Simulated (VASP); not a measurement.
# Ni (Fd-3m) in VASP: notebook

Runs on Ni. Level: RPBE. Tasks: single point.

All numbers are computed with VASP 6.6.1; they aren't measurements. Logs are shortened: lines on timing, memory, paths and dates and some standing lists are left out, and cuts for length are marked.

### Step 1. The structure

The structure is cubic, space group Fd-3m (No. 227). The conventional cell has a = 5.161 Å, b = 5.161 Å, c = 5.161 Å, α = 90.00°, β = 90.00°, γ = 90.00°. Around Ni (site symmetry -43m) lie 4 Ni at 2.23 Å.

This isn't the form of Ni at room conditions, which is fcc.

### Step 2. Single point, RPBE

The input, INCAR:

```
PREC = Accurate ; ENCUT = 520
EDIFF = 1E-6 ; ISMEAR = -1
SIGMA = 0.1 ; LREAL = F
LASPH = T ; NELM = 60
ALGO = Normal ; ISIF = 2
LWAVE = F ; LCHARG = F
GGA = RP ; NBANDS = 17
```

The input, KPOINTS:

```
regular mesh
0
Gamma
  17 17 17
```

The input, POSCAR:

```
Ni
1.0
    0.0000000000      2.5803693435      2.5803693435
    2.5803693435      0.0000000000      2.5803693435
    2.5803693435      2.5803693435      0.0000000000
Ni
2
Direct
    0.1250000000      0.1250000000      0.1250000000
    0.8750000000      0.8750000000      0.8750000000
```

Potentials or basis: VASP PAW PBE potentials, release 64 (Ni).

Run with:

```
$ cat potpaw_PBE.64/Ni/POTCAR > POTCAR
$ mpirun -np 1 vasp_std > vasp.out
```

OUTCAR:

```text
PREC = Accurate
   ENCUT = 520
   EDIFF = 1E-6
   ISMEAR = -1
   LREAL = F
   LASPH = T
   NELM = 60
   ISIF = 2
   GGA = RP

 ion  position               nearest neighbor table
   1  0.125  0.125  0.125-   2 2.23   2 2.23   2 2.23   2 2.23
   2  0.875  0.875  0.875-   1 2.23   1 2.23   1 2.23   1 2.23

  LATTYP: Found a face centered cubic cell.
 ALAT       =     5.1607386870

  Lattice vectors:

 A1 = (   0.0000000000,   2.5803693435,   2.5803693435)
 A2 = (   2.5803693435,   0.0000000000,   2.5803693435)
 A3 = (   2.5803693435,   2.5803693435,   0.0000000000)

Analysis of symmetry for initial positions (statically):
=====================================================================
 Subroutine PRICEL returns:
 Original cell was already a primitive cell.

 Routine SETGRP: Setting up the symmetry group for a
 face centered cubic supercell.

 Subroutine GETGRP returns: Found 48 space group operations
 (whereof 12 operations were pure point group operations)
 out of a pool of 48 trial point group operations.

The static configuration has the point symmetry D_3d.
 The point group associated with its full space group is O_h .

Analysis of symmetry for dynamics (positions and initial velocities):
=====================================================================
 Subroutine PRICEL returns:
 Original cell was already a primitive cell.

 Routine SETGRP: Setting up the symmetry group for a
 face centered cubic supercell.

 Subroutine GETGRP returns: Found 48 space group operations
 (whereof 12 operations were pure point group operations)
 out of a pool of 48 trial point group operations.

The dynamic configuration has the point symmetry D_3d.
 The point group associated with its full space group is O_h .

 Subroutine INISYM returns: Found 48 space group operations
 (whereof 12 operations are pure point group operations),
 and found     1 'primitive' translations

----------------------------------------------------------------------------------------

                                     Primitive cell

  volume of cell :      34.3618

  direct lattice vectors                    reciprocal lattice vectors
     0.000000000  2.580369344  2.580369344    -0.193770710  0.193770710  0.193770710
     2.580369344  0.000000000  2.580369344     0.193770710 -0.193770710  0.193770710
     2.580369344  2.580369344  0.000000000     0.193770710  0.193770710 -0.193770710

  length of vectors
     3.649193322  3.649193322  3.649193322     0.335620715  0.335620715  0.335620715

  position of ions in fractional coordinates (direct lattice)
     0.125000000  0.125000000  0.125000000
     0.875000000  0.875000000  0.875000000

  ion indices of the primitive-cell ions
   primitive index   ion index
                 1           1
                 2           2

----------------------------------------------------------------------------------------

 KPOINTS: regular mesh

Automatic generation of k-mesh.
 Grid dimensions read from file:
 generate k-points for:   17   17   17

 Generating k-lattice:

  Cartesian coordinates                     Fractional coordinates (reciprocal lattice)
    -0.011398277  0.011398277  0.011398277     0.058823529  0.000000000  0.000000000
     0.011398277 -0.011398277  0.011398277     0.000000000  0.058823529  0.000000000
     0.011398277  0.011398277 -0.011398277     0.000000000  0.000000000  0.058823529

  Length of vectors
     0.019742395  0.019742395  0.019742395

  Shift w.r.t. Gamma in fractional coordinates (k-lattice)
     0.000000000  0.000000000  0.000000000

 Subroutine IBZKPT returns following result:
 ===========================================

 Found    165 irreducible k-points:

 Following reciprocal coordinates:
            Coordinates               Weight
  0.000000  0.000000  0.000000      1.000000
  0.058824  0.000000  0.000000      8.000000
  0.117647  0.000000  0.000000      8.000000
  0.176471  0.000000  0.000000      8.000000
  0.235294  0.000000  0.000000      8.000000
  0.294118  0.000000  0.000000      8.000000
[... 16 lines left out ...]
 -0.176471  0.058824  0.000000     24.000000
 -0.117647  0.058824  0.000000     24.000000
 [... further k-points ...]
   k-points           NKPTS =    165   k-points in BZ     NKDIM =    165   number of bands    NBANDS=     17
   number of dos      NEDOS =    301   number of ions     NIONS =      2
   total plane-waves  NPLWV =  21952
   dimension x,y,z NGX =    28 NGY =   28 NGZ =   28
   dimension x,y,z NGXF=    56 NGYF=   56 NGZF=   56
   ions per type =               2
   NGX,Y,Z   is equivalent  to a cutoff of  12.76, 12.76, 12.76 a.u.
   NGXF,Y,Z  is equivalent  to a cutoff of  25.51, 25.51, 25.51 a.u.
 SYSTEM =  unknown system
   PREC   = accura    normal or accurate (medium, high low for compatibility)
   ISTART =      0    job   : 0-new  1-cont  2-samecut
   ICHARG =      2    charge: 1-file 2-atom 10-const
   ISPIN  =      1    spin polarized calculation?
   LNONCOLLINEAR =      F non collinear calculations
   LSORBIT =      F    spin-orbit coupling
   LASPH  =      T    aspherical Exc in radial PAW
   ENCUT  =  520.0 eV  38.22 Ry    6.18 a.u.   6.79  6.79  6.79*2*pi/ulx,y,z
   NELM   =     60;   NELMIN=  2; NELMDL= -5     # of ELM steps
   EDIFF  = 0.1E-05   stopping-criterion for ELM
   LREAL  =      F    real-space projection
   EDIFFG = 0.1E-04   stopping-criterion for IOM
   NSW    =      0    number of steps for IOM
   IBRION =     -1    ionic relax: 0-MD 1-quasi-New 2-CG
   NFREE  =      0    steps in history (QN), initial steepest desc. (CG)
   ISIF   =      2    stress and relaxation
   ISYM   =      2    0-nonsym 1-usesym 2-fastsym
   POTIM  = 0.5000    time-step for ionic-motion
   TEBEG  =    0.0;   TEEND  =   0.0 temperature during run
   PSTRESS=    0.0 pullay stress
   NELECT =      20.0000    total number of electrons
   NUPDOWN=      -1.0000    fix difference up-down
   EMIN   =  10.00;   EMAX   =-10.00  energy-range for DOS
   EFERMI =   0.00;   METHOD = LEGACY
   ISMEAR =    -1;   SIGMA  =   0.10  broadening in eV -4-tet -1-fermi 0-gaus
   EFERMI_NEDOS =   21; number of points for ismear=-14 and -15
   IALGO  =     38    algorithm
   IMIX   =      4    mixing-type and parameters
     AMIX     =   0.40;   BMIX     =  1.00
     AMIX_MAG =   1.60;   BMIX_MAG =  1.00
  volume/ion in A,a.u.               =      17.18       115.94
  Fermi-wavevector in a.u.,A,eV,Ry     =   1.366867  2.583004 25.420114  1.868326
  Thomas-Fermi vector in A             =   2.492970
   LORBIT       =      0    0 simple, 1 ext, 2 COOP (PROOUT), +10 PAW based schemes
   GGA     = RP    functional components
   LHFCALC =     F    Hartree Fock is set to
   AEXX    =    0.0000 exact exchange contribution
   IVDW    =     0    specifies the selected vdW correction
   LEPSILON=     F    determine dielectric tensor
   LRPA    =     F    only Hartree local field effects (RPA)
 non-spin polarized calculation
  energy-cutoff  :      520.00
  volume of cell :       34.36
 maximum number of plane-waves:       941
   NGX = 13   NGY = 13   NGZ = 13

 number of electron      20.0000021 magnetization

 Free energy of the ion-electron system (eV)
  ---------------------------------------------------
  ext. energy  EPLUGINS =         0.00000000
  ---------------------------------------------------
  free energy    TOTEN  =        -7.56737269 eV

  energy without entropy =       -7.34818201  energy(sigma->0) =       -7.45777735

 E-fermi :   4.3305     XC(G=0): -10.3324

 val. band max:        4.3295887323   @ k =  -0.2941   0.3529   0.1176
 cond. band min:       4.3325936933   @ k =  -0.2353   0.1765   0.0588
 fundamental gap:      0.0030049611
 Fermi energy:         4.3304755567

 k-point     1 :       0.0000    0.0000    0.0000
  band No.  band energies     occupation
      1      -1.8356      2.00000
      2       1.8986      2.00000
      3       1.8986      2.00000
      4       1.9332      2.00000
      5       1.9332      2.00000
      6       1.9332      2.00000
[... 9 lines left out ...]
     16      16.5245      0.00000
     17      16.5245      0.00000

 k-point     2 :       0.0588    0.0000    0.0000
  band No.  band energies     occupation
      1      -1.7754      2.00000
      2       1.8387      2.00000
      3       1.8387      2.00000
      4       1.9352      2.00000
      5       2.0052      2.00000
      6       2.0052      2.00000
[... 9 lines left out ...]
     16      17.0141      0.00000
     17      17.1743      0.00000

 k-point     3 :       0.1176    0.0000    0.0000
  band No.  band energies     occupation
      1      -1.5962      2.00000
      2       1.7834      2.00000
      3       1.7834      2.00000
      4       1.9426      2.00000
      5       2.0930      2.00000
      6       2.0930      2.00000
[... 9 lines left out ...]
     16      17.6989      0.00000
     17      17.6989      0.00000

 k-point     4 :       0.1765    0.0000    0.0000
  band No.  band energies     occupation
      1      -1.3030      2.00000
      2       1.7507      2.00000
      3       1.7507      2.00000
      4       1.9578      2.00000
      5       2.1673      2.00000
      6       2.1673      2.00000
[... 9 lines left out ...]
     16      18.1354      0.00000
     17      18.1355      0.00000
[... 343 lines left out ...]
      1      -0.7035      2.00000
      2       1.6807      2.00000
      3       1.8106      2.00000
      4       1.9873      2.00000
      5       2.1675      2.00000
      6       2.2871      2.00000
[... 9 lines left out ...]
     16      17.4298      0.00000
     17      18.0248      0.00000

 k-point    23 :      -0.1765    0.0588    0.0000
  band No.  band energies     occupation
      1      -1.1297      2.00000
      2       1.6827      2.00000
      3       1.8057      2.00000
      4       1.9649      2.00000
      5       2.1449      2.00000
      6       2.2482      2.00000
[... 9 lines left out ...]
     16      17.5111      0.00000
     17      18.3098      0.00000

 k-point    24 :      -0.1176    0.0588    0.0000
  band No.  band energies     occupation
      1      -1.4580      2.00000
      2       1.7110      2.00000
      3       1.8198      2.00000
      4       1.9510      2.00000
      5       2.0888      2.00000
      6       2.1768      2.00000
[... 9 lines left out ...]
     16      17.5348      0.00000
     17      18.3381      0.00000

 [... further k-points ...]

------------------------ aborting loop because EDIFF is reached ----------------------------------------

  FORCE on cell =-STRESS in cart. coord.  units (eV):
  Direction    XX          YY          ZZ          XY          YZ          ZX
  --------------------------------------------------------------------------------------
  -------------------------------------------------------------------------------------
  Total        0.0206528      0.0206528      0.0206528      0.0000000      0.0000000      0.0000000
  in kB        0.9629730      0.9629730      0.9629730      0.0000000      0.0000000      0.0000000
  external PRESSURE =       0.9629730 kB  Pullay stress =       0.0000000 kB

 VOLUME and BASIS-vectors are now :
 -----------------------------------------------------------------------------
  energy-cutoff  :      520.00
  volume of cell :       34.36
      direct lattice vectors                 reciprocal lattice vectors
     0.000000000  2.580369344  2.580369344    -0.193770710  0.193770710  0.193770710
     2.580369344  0.000000000  2.580369344     0.193770710 -0.193770710  0.193770710
     2.580369344  2.580369344  0.000000000     0.193770710  0.193770710 -0.193770710

 POSITION                                       TOTAL-FORCE (eV/Angst)
 -----------------------------------------------------------------------------------
      0.64509      0.64509      0.64509        -0.000000     -0.000000      0.000000
      4.51565      4.51565      4.51565         0.000000      0.000000     -0.000000
 -----------------------------------------------------------------------------------
    total drift:                                0.000000      0.000000     -0.000000

  FREE ENERGIE OF THE ION-ELECTRON SYSTEM (eV)
  ---------------------------------------------------
  free  energy   TOTEN  =        -7.5673726942 eV

  energy  without entropy=       -7.3481820135  energy(sigma->0) =       -7.45777735
```

Wall time 43 s (1 thread of Intel Xeon Platinum 8488C (Sapphire Rapids), shared host); peak memory 0.21 GiB.

What came out:

```yaml
Free_energy: -7.5674 eV
Pressure: 0.1 GPa
Band_gap_on_the_k_mesh: none (metal or under the smearing width)
```

Caveat: the PAW data sets were made with another functional, which shifts forces and pressure a little; the run has no spin polarisation. Spin polarisation is off, so any magnetic state and its effect on volume and gap are missing.

### Step 3. Single point, RPBE

This run uses another cell than the first one, of 15.12 Å³/atom, 0.880 times its volume.

The input, INCAR:

```
PREC = Accurate
ENCUT = 520
EDIFF = 1E-6
ISMEAR = -1
SIGMA = 0.1
LREAL = F
LASPH = T
NELM = 100
ALGO = Normal
ISIF = 2
LWAVE = F
LCHARG = F
GGA = RP
NBANDS = 17
```

The input, KPOINTS:

```
Automatic mesh
0
Gamma
  12 12 12
```

The input, POSCAR:

```
Ni
1.0
    0.0000000000      2.4727265822      2.4727265822
    2.4727265822      0.0000000000      2.4727265822
    2.4727265822      2.4727265822      0.0000000000
Ni
2
Direct
    0.1250000000      0.1250000000      0.1250000000
    0.8750000000      0.8750000000      0.8750000000
```

Potentials or basis: VASP PAW PBE potentials, release 64 (Ni).

Run with:

```
$ cat potpaw_PBE.64/Ni/POTCAR > POTCAR
$ mpirun -np 1 vasp_std > vasp.out
```

OUTCAR:

```text
PREC = Accurate
   ENCUT = 520
   EDIFF = 1E-6
   ISMEAR = -1
   LREAL = F
   LASPH = T
   NELM = 100
   ISIF = 2
   GGA = RP

 ion  position               nearest neighbor table
   1  0.125  0.125  0.125-   2 2.14   2 2.14   2 2.14   2 2.14
   2  0.875  0.875  0.875-   1 2.14   1 2.14   1 2.14   1 2.14

  LATTYP: Found a face centered cubic cell.
 ALAT       =     4.9454531644

  Lattice vectors:

 A1 = (   0.0000000000,   2.4727265822,   2.4727265822)
 A2 = (   2.4727265822,   0.0000000000,   2.4727265822)
 A3 = (   2.4727265822,   2.4727265822,   0.0000000000)

Analysis of symmetry for initial positions (statically):
=====================================================================
 Subroutine PRICEL returns:
 Original cell was already a primitive cell.

 Routine SETGRP: Setting up the symmetry group for a
 face centered cubic supercell.

 Subroutine GETGRP returns: Found 48 space group operations
 (whereof 12 operations were pure point group operations)
 out of a pool of 48 trial point group operations.

The static configuration has the point symmetry D_3d.
 The point group associated with its full space group is O_h .

Analysis of symmetry for dynamics (positions and initial velocities):
=====================================================================
 Subroutine PRICEL returns:
 Original cell was already a primitive cell.

 Routine SETGRP: Setting up the symmetry group for a
 face centered cubic supercell.

 Subroutine GETGRP returns: Found 48 space group operations
 (whereof 12 operations were pure point group operations)
 out of a pool of 48 trial point group operations.

The dynamic configuration has the point symmetry D_3d.
 The point group associated with its full space group is O_h .

 Subroutine INISYM returns: Found 48 space group operations
 (whereof 12 operations are pure point group operations),
 and found     1 'primitive' translations

[... 111 lines left out ...]
   IALGO  =     38    algorithm
   IMIX   =      4    mixing-type and parameters
     AMIX     =   0.40;   BMIX     =  1.00
     AMIX_MAG =   1.60;   BMIX_MAG =  1.00
  volume/ion in A,a.u.               =      15.12       102.03
  Fermi-wavevector in a.u.,A,eV,Ry     =   1.426370  2.695448 27.681463  2.034530
  Thomas-Fermi vector in A             =   2.546654
   LORBIT       =      0    0 simple, 1 ext, 2 COOP (PROOUT), +10 PAW based schemes
   GGA     = RP    functional components
   LHFCALC =     F    Hartree Fock is set to
   AEXX    =    0.0000 exact exchange contribution
   IVDW    =     0    specifies the selected vdW correction
   LEPSILON=     F    determine dielectric tensor
   LRPA    =     F    only Hartree local field effects (RPA)
 non-spin polarized calculation
  energy-cutoff  :      520.00
  volume of cell :       30.24
 maximum number of plane-waves:       869
 NGX is ok and might be reduce to    28
   NGX = 13   NGY = 13   NGZ = 13

 number of electron      20.0000020 magnetization

 Free energy of the ion-electron system (eV)
  ---------------------------------------------------
  ext. energy  EPLUGINS =         0.00000000
  ---------------------------------------------------
  free energy    TOTEN  =        -7.41050022 eV

  energy without entropy =       -7.20820117  energy(sigma->0) =       -7.30935070

 E-fermi :   5.6077     XC(G=0): -10.9953

 val. band max:        5.5997784177   @ k =  -0.3333   0.4167   0.0833
 cond. band min:       5.6098173746   @ k =  -0.4167   0.4167   0.0833
 fundamental gap:      0.0100389569
 Fermi energy:         5.6076545985

 k-point     1 :       0.0000    0.0000    0.0000
  band No.  band energies     occupation
      1      -1.2439      2.00000
      2       2.6944      2.00000
      3       2.6944      2.00000
      4       2.7821      2.00000
      5       2.7821      2.00000
      6       2.7821      2.00000
[... 457 lines left out ...]
      4       2.7468      2.00000
      5       3.1192      2.00000
      6       3.2503      2.00000
[... 9 lines left out ...]
     16      20.8358      0.00000
     17      21.8379      0.00000

 [... further k-points ...]

------------------------ aborting loop because EDIFF is reached ----------------------------------------

  FORCE on cell =-STRESS in cart. coord.  units (eV):
  Direction    XX          YY          ZZ          XY          YZ          ZX
  --------------------------------------------------------------------------------------
  -------------------------------------------------------------------------------------
  Total        2.5847535      2.5847535      2.5847535      0.0000000      0.0000000      0.0000000
  in kB      136.9529627    136.9529627    136.9529627      0.0000000      0.0000000      0.0000000
  external PRESSURE =     136.9529627 kB  Pullay stress =       0.0000000 kB

 VOLUME and BASIS-vectors are now :
 -----------------------------------------------------------------------------
  energy-cutoff  :      520.00
  volume of cell :       30.24
      direct lattice vectors                 reciprocal lattice vectors
     0.000000000  2.472726582  2.472726582    -0.202205939  0.202205939  0.202205939
     2.472726582  0.000000000  2.472726582     0.202205939 -0.202205939  0.202205939
     2.472726582  2.472726582  0.000000000     0.202205939  0.202205939 -0.202205939

 POSITION                                       TOTAL-FORCE (eV/Angst)
 -----------------------------------------------------------------------------------
      0.61818      0.61818      0.61818         0.000000      0.000000      0.000000
      4.32727      4.32727      4.32727        -0.000000     -0.000000     -0.000000
 -----------------------------------------------------------------------------------
    total drift:                                0.000000      0.000000     -0.000000

  FREE ENERGIE OF THE ION-ELECTRON SYSTEM (eV)
  ---------------------------------------------------
  free  energy   TOTEN  =        -7.4105002246 eV

  energy  without entropy=       -7.2082011684  energy(sigma->0) =       -7.30935070
```

stdout:

```text
POSCAR found type information on POSCAR Ni
 POSCAR found :  1 types and       2 ions
 scaLAPACK will be used
 -----------------------------------------------------------------------------
|                                                                             |
|                                                                             |
|     You enforced a specific xc type in the INCAR file but a different       |
|     I HOPE YOU KNOW WHAT YOU ARE DOING!                                     |
|                                                                             |
 -----------------------------------------------------------------------------

 LDA part: xc-table for (Slater+PW92), standard interpolation
 POSCAR, INCAR and KPOINTS ok, starting setup
 FFT: planning ... GRIDC
 FFT: planning ... GRID_SOFT
 FFT: planning ... GRID
 WAVECAR not read
 entering main loop
```

Wall time 20 s (1 thread of Intel Xeon Platinum 8488C (Sapphire Rapids), shared host); peak memory 0.17 GiB.

Results:

```yaml
Free_energy: -7.4105 eV
Pressure: 13.7 GPa
Band_gap_on_the_k_mesh: none (metal or under the smearing width)
```

Caveat: the PAW data sets were made with another functional, which shifts forces and pressure a little; the run has no spin polarisation.
